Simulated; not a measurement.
The calculation used DFT PBE, scalar-relativistic, plane waves, PAW. Settings: cutoff 420 eV, Γ-centred meshes spaced at most about 0.3 Å⁻¹, and about 0.25 Å⁻¹ or finer for metals (2π included), Gaussian smearing. No spin polarisation in the final relaxations.

Each of these unrelaxed guesses is relaxed in cell and atoms within its symmetry. A guess keeps its type if space group and coordination stay and the shape of the cell changes little (axis ratios within about 15 %, angles within 6°); the volume may change.

1. Si5Ru

```
Si Ru
1.0
     0.00000    3.57963    3.57963
     3.57963    0.00000    3.57963
     3.57963    3.57963    0.00000
Si Ru
5 1
Direct
  0.37197 0.87601 0.87601
  0.87601 0.87601 0.87601
  0.25000 0.25000 0.25000
  0.87601 0.87601 0.37197
  0.87601 0.37197 0.87601
  0.50000 0.50000 0.50000
```

2. GaB3

```
Ga B
1.0
     1.65896   -2.68120    0.00000
     1.65896    2.68120    0.00000
     0.00000    0.00000    5.01959
Ga B
1 3
Direct
  0.50000 0.50000 0.50000
  0.13285 0.86715 0.50000
  0.86715 0.13285 0.50000
  0.00000 0.00000 0.00000
```

3. Re4HgPb

```
Re Hg Pb
1.0
     0.00000    3.88208    3.88208
     3.88208    0.00000    3.88208
     3.88208    3.88208    0.00000
Re Hg Pb
4 1 1
Direct
  0.87371 0.87371 0.87371
  0.37888 0.87371 0.87371
  0.87371 0.37888 0.87371
  0.87371 0.87371 0.37888
  0.25000 0.25000 0.25000
  0.50000 0.50000 0.50000
```

4. Hf5S

```
Hf S
1.0
     3.12474    0.00000    0.00000
     0.00000    3.12474    0.00000
     0.00000    0.00000   13.23629
Hf S
5 1
Cartesian
  1.5624 1.5624 4.4273
  1.5624 1.5624 8.8090
  0.0000 0.0000 2.3294
  0.0000 0.0000 10.9069
  0.0000 0.0000 6.6181
  1.5624 1.5624 0.0000
```

Question: Which guesses survive the relaxation?

Answer: Guesses 1, 3 and 4 keep their type.

```tsv
guess	kept	start group	end group	V start (Å³/atom)	V end	b/a and c/a, end over start	nearest neighbours start	nearest neighbours end
1	yes	F-43m	F-43m	15.3	14.4	1.00, 1.00	Ru 16, Si 6/16	Ru 16, Si 6/16
2	no	Cmmm	Cmmm	11.2	11.6	0.68, 0.36	B 1/4, Ga 6	B 3/4, Ga 2
3	yes	F-43m	F-43m	19.5	18.3	1.00, 1.00	Hg 16, Pb 16, Re 6	Hg 16, Pb 16, Re 6
4	yes	P4/mmm	P4/mmm	21.5	20.8	1.00, 0.92	Hf 12, S 12	Hf 12, S 12
```

Neighbours count within 15 % of an atom's shortest distance; end groups are read at 0.02 Å (0.05 Å in metals).

Weakly bound directions are ill-defined at this level, which has no dispersion term (GaB3 Cmmm). Spin–orbit coupling, which can matter for Hf, Hg, Pb and Re, is left out. A magnetic state wasn't ruled out in cells without spin, among them Hf5S P4/mmm. Cells relaxed within their symmetry can be saddle points.

In counts of neighbours, a slash parts the counts of unlike sites.

Time and hardware: 4 of the runs behind this (PBE cell relaxation; inputs of 4 to 6 atoms) took 15 s to 5.7 min of wall time each, on one thread of various AMD EPYC and Intel Xeon processors. Launch command: `dft run input.yaml --threads 1 --pin off --max-ram 2560MiB --backend cpu --events-out ev --progress --plain --runs-dir out`. The hosts were shared with other jobs. The program was a development build.
